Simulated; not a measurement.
Theory: DFT PBE, scalar-relativistic, plane waves, PAW. Several structures of NbAl4Ga2 were relaxed, and the powder pattern of one of them was computed from 10° to 70° in 2θ (λ = 1.5406 Å; lines under 1 % are left out).

Cu Kα1 powder pattern (kinematic, no thermal factors).
| 2θ (°) | relative intensity |
| --- | --- |
| 19.45 | 47 |
| 22.29 | 5 |
| 22.90 | 15 |
| 31.73 | 13 |
| 32.17 | 4 |
| 37.49 | 17 |
| 38.25 | 8 |
| 39.49 | 100 |
| 45.48 | 33 |
| 46.79 | 15 |
| 49.91 | 4 |
| 50.52 | 7 |
| 51.22 | 1 |
| 51.52 | 7 |
| 56.80 | 1 |
| 57.64 | 5 |
| 60.36 | 4 |
| 60.90 | 2 |
| 61.97 | 2 |
| 66.28 | 10 |
| 67.31 | 20 |
| 69.81 | 3 |

Task: Which structure gives it?
A.

```cif
data_structure
_symmetry_space_group_name_H-M 'Cmmm'
_symmetry_Int_Tables_number 65
_cell_length_a 4.6673
_cell_length_b 17.2555
_cell_length_c 2.8678
_cell_angle_alpha 90.000
_cell_angle_beta 90.000
_cell_angle_gamma 90.000
_cell_volume 230.97
loop_
_atom_site_label
_atom_site_type_symbol
_atom_site_symmetry_multiplicity
_atom_site_Wyckoff_symbol
_atom_site_fract_x
_atom_site_fract_y
_atom_site_fract_z
_atom_site_occupancy
Al1 Al 4 j 0.00000 0.14692 0.50000 1
Al2 Al 4 i 0.00000 0.28746 0.00000 1
Nb1 Nb 2 a 0.00000 0.00000 0.00000 1
Ga1 Ga 4 j 0.00000 0.42753 0.50000 1
```

B.

```cif
data_structure
_symmetry_space_group_name_H-M 'P6/mmm'
_symmetry_Int_Tables_number 191
_cell_length_a 5.4503
_cell_length_b 5.4503
_cell_length_c 5.2596
_cell_angle_alpha 90.000
_cell_angle_beta 90.000
_cell_angle_gamma 120.000
_cell_volume 135.31
loop_
_atom_site_label
_atom_site_type_symbol
_atom_site_symmetry_multiplicity
_atom_site_Wyckoff_symbol
_atom_site_fract_x
_atom_site_fract_y
_atom_site_fract_z
_atom_site_occupancy
Al1 Al 3 g 0.50000 0.00000 0.50000 1
Al2 Al 1 a 0.00000 0.00000 0.00000 1
Nb1 Nb 1 b 0.00000 0.00000 0.50000 1
Ga1 Ga 2 c 0.33333 0.66667 0.00000 1
```

C.

```cif
data_structure
_symmetry_space_group_name_H-M 'I4/mmm'
_symmetry_Int_Tables_number 139
_cell_length_a 5.6357
_cell_length_b 5.6357
_cell_length_c 7.7600
_cell_angle_alpha 90.000
_cell_angle_beta 90.000
_cell_angle_gamma 90.000
_cell_volume 246.47
loop_
_atom_site_label
_atom_site_type_symbol
_atom_site_symmetry_multiplicity
_atom_site_Wyckoff_symbol
_atom_site_fract_x
_atom_site_fract_y
_atom_site_fract_z
_atom_site_occupancy
Al1 Al 8 f 0.25000 0.25000 0.25000 1
Nb1 Nb 2 b 0.00000 0.00000 0.50000 1
Ga1 Ga 4 c 0.00000 0.50000 0.00000 1
```

Result: C. Its strongest line, at 2θ = 39.49°, has d = λ/(2 sin θ) = 2.280 Å and is the (2 0 2) reflection of the conventional I4/mmm cell with a = 5.636 Å, c = 7.760 Å. The others have their strongest lines at 10.2° (A); 32.8° (B).

The cells needn't be stable.
